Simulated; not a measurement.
# Thickness series of a TiC/GaN/TiC junction, part 2 of 6

How fast does the current through TiC/GaN/TiC fall with each added layer? Both electrodes are TiC rock salt(111); the barrier is GaN wurtzite(0001) (whole bilayers). In the first transport cell, after relaxation, the nearest pair of electrode and barrier is Ti–N at 2.04 Å, along the normal, at the lower face and Ti–Ga at 2.92 Å, at a slant, at the upper one. All share a net of side 3.22 Å, which strains the lower electrode by +5.2 % and the barrier by +0.0 %, against typed lattice constants near PBE's. The first steps treat the bulk electrodes alone.

PBE DFT, plane waves, PAW files (the session's first sound run).

So far: The starting structure; The strained electrode.

The structure was built from a prototype and need not be the compound's stable phase.

### Step 3. Relaxing the interfaces

System of this step: TiC/GaN/TiC. The cell holds 16 atoms: 4 C, 4 Ti, 4 N and 4 Ga. Its edges and angles: a = 3.220 Å, b = 3.220 Å, c = 36.279 Å, α = 90.0°, β = 90.0°, γ = 120.0°. Vacuum lies along c.

The starting distances are typed guesses, too rough for a quantity that is exponential in distance. A short slab in vacuum serves: only the barrier and the layers next to it are taken over, and later cells can add or drop layers in the barrier's middle. The dipole correction removes the field that unlike faces would set up across the vacuum.

input.yaml

```yaml
crystal:
  lattice:
    - [3.22, 0.0, 0.0]
    - [-1.61, 2.7886018002, 0.0]
    - [0.0, 0.0, 36.2794925507]
  atoms:
    - { symbol: C, position: [0.0, 0.0, 0.2205102508] }
    - { symbol: Ti, position: [0.33333333, 0.66666667, 0.2537176066] }
    - { symbol: C, position: [0.66666667, 0.33333333, 0.2869249625] }
    - { symbol: Ti, position: [0.0, 0.0, 0.3201323183] }
    - { symbol: "N", position: [0.0, 0.0, 0.3851828423] }
    - { symbol: Ga, position: [0.33333333, 0.66666667, 0.4029482506] }
    - { symbol: "N", position: [0.33333333, 0.66666667, 0.4573999494] }
    - { symbol: Ga, position: [0.0, 0.0, 0.4751653578] }
    - { symbol: "N", position: [0.0, 0.0, 0.5296170565] }
    - { symbol: Ga, position: [0.33333333, 0.66666667, 0.5473824649] }
    - { symbol: "N", position: [0.33333333, 0.66666667, 0.6018341637] }
    - { symbol: Ga, position: [0.0, 0.0, 0.619599572] }
    - { symbol: Ti, position: [0.33333333, 0.66666667, 0.6798676817] }
    - { symbol: C, position: [0.66666667, 0.33333333, 0.7130750375] }
    - { symbol: Ti, position: [0.0, 0.0, 0.7462823934] }
    - { symbol: C, position: [0.33333333, 0.66666667, 0.7794897492] }
kpoints:
  mp_grid: { grid: [8, 8, 1] }
scf:
  occupations: { method: fermi_dirac, width: 0.1 }
  max_iter: 150
hamiltonian:
  xc: pbe
efield:
  axis: 3
  dipole_correction: true
relax:
  f_tol: 0.04
  max_steps: 60
output:
  forces: true
```

The run is started by

```console
$ dft run input.yaml --threads 4 --pin off --max-ram 12288MiB --backend cpu --events-out ev --progress --plain --runs-dir out
```

Numbers of over 12 decimals in the logs are rounded to 6 here.

The program printed:

```text
[...]
Crystal: 16 atoms, lattice volume = 325.764 Å³
Basis set: ecut = 420 eV, 6469 PW (Γ), exchange–correlation on 48×48×486 points (8 copies of the dense FFT grid, shifted against one another)
Bands: 84, of which v1, the nominal top of the filled ones, is band 68 counted from 1 (67 counted from 0)
Symmetry: 6 space group operations
[...]
k-points: 10 of 64 (time reversal used)
[...]
SCF iter   1: F=—  HF=-27670.108243 eV  |F-HF|=—  |Δ(HF+E_count)|=         —  Δρ=6.21e-3  dr2=1.37e0  ethr=1.77e-3  p=0.012 e·Å  D=6.73e-3 V/Å  ΔV_dip=-0.24 eV  dr2_dipole=1.82e-1  V_vac-E_F(+/−)=6.96/7.20 eV  ⟨swp⟩=6.8  Hψ=3436  notcnv=0  defer=6
efield: sawtooth ramp at fractional position 0.9500 (placed from the atoms, in the widest stretch of the axis that holds none; the zero of the levels goes with the place), width 0.1000; the density the first Hamiltonian is built on has a dipole p = 0.012 e·Å; the dipole correction subtracts the counter field D = 6.73e-3 V/Å, which shifts the + side's vacuum level by -0.24 eV against the − side's; the planar-averaged density in the ramp window peaks in size at 1.1e-4 e/Å³
[...]
SCF iter   2: F=—  HF=-27670.093112 eV  |F-HF|=—  |Δ(HF+E_count)|=   1.51e-2  Δρ=2.18e-3  dr2=4.66e-2  ethr=1.01e-3  p=0.000 e·Å  D=1.51e-4 V/Å  ΔV_dip=-0.01 eV  dr2_dipole=1.18e-2  V_vac-E_F(+/−)=6.75/6.75 eV  ⟨swp⟩=2.0  Hψ=1053  notcnv=0  defer=11
[...]
SCF iter   7: F=-27670.091457 eV  HF=-27670.091493 eV  |F-HF|=3.59e-5  |Δ(HF+E_count)|=   7.53e-7  Δρ=4.40e-5  dr2=2.58e-5  ethr=2.94e-8  p=-0.000 e·Å  D=-2.00e-4 V/Å  ΔV_dip=0.01 eV  dr2_dipole=1.55e-5  V_vac-E_F(+/−)=6.73/6.73 eV  ⟨swp⟩=4.6  Hψ=2758  notcnv=0
SCF 1 converged in 7 iterations: F = -27670.091457 eV  dr2 = 2.58e-5
[...]
relax step   1: F+E_penalty+E_count = -27670.09145713 eV  Δ(F+E_penalty+E_count) = +0.000e0 eV  max|allowed force component| = 2.179e0 eV/Å  Δτ_max = 0.0000 Å  (7 SCF iters, dr2 threshold 4.00e-5 eV, accepted)
[...]
SCF iter   1: F=—  HF=-27671.403478 eV  |F-HF|=—  |Δ(HF+E_count)|=         —  Δρ=1.60e-2  dr2=2.22e0  ethr=1.64e-3  p=-0.000 e·Å  D=-2.00e-4 V/Å  ΔV_dip=0.01 eV  dr2_dipole=4.50e-3  V_vac-E_F(+/−)=7.04/7.03 eV  ⟨swp⟩=1.0  Hψ=3169  notcnv=0  defer=5
efield: sawtooth ramp at fractional position 0.9500 (handed on by an earlier solve), width 0.1000; the density the first Hamiltonian is built on has a dipole p = -0.000 e·Å; the dipole correction subtracts the counter field D = -2.00e-4 V/Å, which shifts the + side's vacuum level by +0.01 eV against the − side's; the planar-averaged density in the ramp window peaks in size at 4.3e-6 e/Å³
[...]
SCF iter   2: F=—  HF=-27671.266547 eV  |F-HF|=—  |Δ(HF+E_count)|=   1.37e-1  Δρ=9.39e-3  dr2=7.61e-1  ethr=1.63e-3  p=0.002 e·Å  D=1.07e-3 V/Å  ΔV_dip=-0.04 eV  dr2_dipole=1.67e-2  V_vac-E_F(+/−)=6.77/6.81 eV  ⟨swp⟩=3.3  Hψ=1783  notcnv=0  defer=13
[...]
SCF iter   9: F=-27671.151981 eV  HF=-27671.152009 eV  |F-HF|=2.78e-5  |Δ(HF+E_count)|=   2.48e-7  Δρ=8.19e-5  dr2=3.83e-5  ethr=7.35e-8  p=0.003 e·Å  D=1.68e-3 V/Å  ΔV_dip=-0.06 eV  dr2_dipole=1.44e-7  V_vac-E_F(+/−)=6.73/6.79 eV  ⟨swp⟩=3.3  Hψ=3180  notcnv=0
SCF 2 converged in 9 iterations: F = -27671.151981 eV  dr2 = 3.83e-5
[...]
relax step   2: F+E_penalty+E_count = -27671.15198123 eV  Δ(F+E_penalty+E_count) = -1.061e0 eV  max|allowed force component| = 1.920e0 eV/Å  Δτ_max = 0.1945 Å  (9 SCF iters, dr2 threshold 1.00e-4 eV, accepted)
SCF iter   1: F=—  HF=-27672.597967 eV  |F-HF|=—  |Δ(HF+E_count)|=         —  Δρ=2.20e-2  dr2=1.11e1  ethr=3.10e-3  p=0.003 e·Å  D=1.68e-3 V/Å  ΔV_dip=-0.06 eV  dr2_dipole=7.26e0  V_vac-E_F(+/−)=7.05/7.11 eV  ⟨swp⟩=4.7  Hψ=1840  notcnv=0  defer=9
[...]
SCF iter   9: F=-27672.112828 eV  HF=-27672.112844 eV  |F-HF|=1.65e-5  |Δ(HF+E_count)|=   7.33e-6  Δρ=6.45e-5  dr2=2.15e-5  ethr=6.15e-8  p=0.006 e·Å  D=3.42e-3 V/Å  ΔV_dip=-0.12 eV  dr2_dipole=7.76e-7  V_vac-E_F(+/−)=6.35/6.47 eV  ⟨swp⟩=4.0  Hψ=2412  notcnv=0
SCF 3 converged in 9 iterations: F = -27672.112828 eV  dr2 = 2.15e-5
relax step   3: F+E_penalty+E_count = -27672.11282773 eV  Δ(F+E_penalty+E_count) = -9.608e-1 eV  max|allowed force component| = 1.108e0 eV/Å  Δτ_max = 0.1939 Å  (9 SCF iters, dr2 threshold 1.00e-4 eV, accepted)
[...]
relax step   4: F+E_penalty+E_count = -27672.34285530 eV  Δ(F+E_penalty+E_count) = -2.300e-1 eV  max|allowed force component| = 1.200e0 eV/Å  Δτ_max = 0.1947 Å  (7 SCF iters, dr2 threshold 1.00e-4 eV, accepted)
[...]
relax step   5: F+E_penalty+E_count = -27672.42577159 eV  Δ(F+E_penalty+E_count) = -8.292e-2 eV  max|allowed force component| = 5.849e-1 eV/Å  Δτ_max = 0.1943 Å  (8 SCF iters, dr2 threshold 1.00e-4 eV, accepted)
[...]
relax step   6: F+E_penalty+E_count = -27672.46176573 eV  Δ(F+E_penalty+E_count) = -3.599e-2 eV  max|allowed force component| = 3.063e-1 eV/Å  Δτ_max = 0.1510 Å  (7 SCF iters, dr2 threshold 8.13e-5 eV, accepted)
[...]
relax step   7: F+E_penalty+E_count = -27672.47524140 eV  Δ(F+E_penalty+E_count) = -1.348e-2 eV  max|allowed force component| = 1.040e-1 eV/Å  Δτ_max = 0.0634 Å  (7 SCF iters, dr2 threshold 2.23e-5 eV, accepted)
SCF iter   1: F=—  HF=-27672.476460 eV  |F-HF|=—  |Δ(HF+E_count)|=         —  Δρ=7.56e-4  dr2=1.38e-2  ethr=4.06e-5  p=0.015 e·Å  D=8.12e-3 V/Å  ΔV_dip=-0.29 eV  dr2_dipole=1.00e-2  V_vac-E_F(+/−)=5.72/6.02 eV  ⟨swp⟩=2.0  Hψ=1312  notcnv=0  defer=26
[...]
SCF iter   8: F=-27672.476124 eV  HF=-27672.476124 eV  |F-HF|=3.73e-9  |Δ(HF+E_count)|=   4.10e-8  Δρ=1.65e-6  dr2=3.96e-8  ethr=7.35e-11  p=0.013 e·Å  D=7.27e-3 V/Å  ΔV_dip=-0.26 eV  dr2_dipole=2.69e-9  V_vac-E_F(+/−)=5.74/6.00 eV  ⟨swp⟩=4.8  Hψ=2839  notcnv=0
SCF 8 converged in 8 iterations: F = -27672.476124 eV  dr2 = 3.96e-8
relax step   8: F+E_penalty+E_count = -27672.47612441 eV  Δ(F+E_penalty+E_count) = -8.830e-4 eV  max|allowed force component| = 2.923e-2 eV/Å  Δτ_max = 0.0063 Å  (8 SCF iters, accepted)
SCF converged after 8 iterations
Free energy (F): -27672.476124 eV
[...]
Internal energy: -27672.272278 eV  (E = F + TS)
E sigma→0 (E₀):  -27672.374201 eV
Entropy (-TS):   -0.203847 eV (-12.740 meV/atom)
Fermi energy:    4.102305 eV
Dipole field:    D = 0.007328 V/Å  (p = 0.013193 e·Å, saw-weighted, corrected)
Work function:   Φ+ = 5.7351 eV   Φ− = 6.0010 eV
Levels:          The Fermi level and band energies are counted from a zero that moves with the ramp; work functions are not
[...]
--- Forces (eV/Å), atoms counted from 1 ---
  atom   1  C     -0.00000000    -0.00000000    -0.01019451
  atom   2  Ti     0.00000000     0.00000000     0.01654851
  atom   3  C      0.00000000    -0.00000000    -0.02126884
  atom   4  Ti     0.00000000     0.00000000     0.02923094
  atom   5  N      0.00000000    -0.00000000     0.00862738
  atom   6  Ga    -0.00000000     0.00000000    -0.02337081
  atom   7  N      0.00000000     0.00000000    -0.01150267
  atom   8  Ga     0.00000000    -0.00000000     0.02191311
  atom   9  N      0.00000000    -0.00000000    -0.02922096
  atom  10  Ga    -0.00000000     0.00000000     0.02682731
  atom  11  N      0.00000000     0.00000000    -0.01081676
  atom  12  Ga     0.00000000    -0.00000000     0.00216993
  atom  13  Ti     0.00000000    -0.00000000    -0.01185173
  atom  14  C      0.00000000     0.00000000     0.01703297
  atom  15  Ti     0.00000000    -0.00000000     0.00641200
  atom  16  C      0.00000000     0.00000000    -0.01056392
  max |Σ_I F_I| component: 2.80e-5 eV/Å
--- Relaxed structure (8 steps of the walk, 8 accepted, 0 SCFs on fresh bases) ---
  F+E_penalty+E_count = -27672.47612441 eV   max|allowed force component| = 2.923e-2 eV/Å
  atoms:
    - { symbol: C, position: [3.7999138216107576e-17, -1.084202193164822e-17, 0.242014] }
    - { symbol: Ti, position: [0.333333, 0.666667, 0.259351] }
    - { symbol: C, position: [0.666667, 0.333333, 0.303992] }
    - { symbol: Ti, position: [1.505879150427257e-17, -1.0842021931649962e-17, 0.325754] }
    - { symbol: N, position: [2.2157628563863197e-18, -1.084202193165063e-17, 0.381913] }
    - { symbol: Ga, position: [0.333333, 0.666667, 0.399652] }
    - { symbol: N, position: [0.333333, 0.666667, 0.454204] }
    - { symbol: Ga, position: [2.1990228769151184e-18, -1.0842021931650384e-17, 0.471884] }
    - { symbol: N, position: [2.3658218204312403e-18, -1.0842021931650365e-17, 0.526451] }
    - { symbol: Ga, position: [0.333333, 0.666667, 0.544179] }
    - { symbol: N, position: [0.333333, 0.666667, 0.598737] }
    - { symbol: Ga, position: [4.765859118315438e-18, -1.0842021931650353e-17, 0.618095] }
    - { symbol: Ti, position: [0.333333, 0.666667, 0.680021] }
    - { symbol: C, position: [0.666667, 0.333333, 0.703661] }
    - { symbol: Ti, position: [5.9380562355405665e-18, -1.0842021931646584e-17, 0.745589] }
    - { symbol: C, position: [0.333333, 0.666667, 0.763631] }
```

The job ended after 54 s (4 threads of Arm Neoverse V1, shared host; peak memory 0.97 GiB).

Relaxation path:

| step | energy less that of the first step (eV) | largest force component (eV/Å) |
| --- | --- | --- |
| 1 | 0.0000 | 2.1788 |
| 2 | -1.0605 | 1.9195 |
| 3 | -2.0214 | 1.1083 |
| 4 | -2.2514 | 1.1998 |
| 5 | -2.3343 | 0.5849 |
| 6 | -2.3703 | 0.3063 |
| 7 | -2.3838 | 0.1040 |
| 8 | -2.3847 | 0.0292 |

The run keeps the 6 symmetry operations that it works with, so distortions that break them were not tested.

The atoms that moved most (Å):

| atom | dx | dy | dz | length |
| --- | --- | --- | --- | --- |
| C1 | 0.000 | 0.000 | 0.780 | 0.780 |
| C3 | 0.000 | 0.000 | 0.619 | 0.619 |
| C16 | 0.000 | 0.000 | -0.575 | 0.575 |
| C14 | 0.000 | 0.000 | -0.342 | 0.342 |
| Ti2 | 0.000 | 0.000 | 0.204 | 0.204 |
| Ti4 | 0.000 | 0.000 | 0.204 | 0.204 |
| Ga6 | 0.000 | 0.000 | -0.120 | 0.120 |
| Ga8 | 0.000 | 0.000 | -0.119 | 0.119 |

Numbers from this step:

```
free energy               : -27672.4761 eV
Fermi energy              : 4.102 eV
work function, upper face : 5.735 eV
work function, lower face : 6.001 eV
dipole moment             : 0.01319 e·Å
dipole field              : 0.007328 V/Å
```

The largest force component on a free atom ends at 0.029 eV/Å. The work functions of the outer faces are 6.00 and 5.74 eV.

[end of part 2 of 6]

[Logs are printed without paths, hosts, clocks, repeated set-up lines and the standing remarks that a program may print on its own settings, such as how far it seeks lower states.]

[Hosts, paths, dates, database ids (printed as entryN), source tags and the programs' standing remarks are cut or masked in the printed files.]
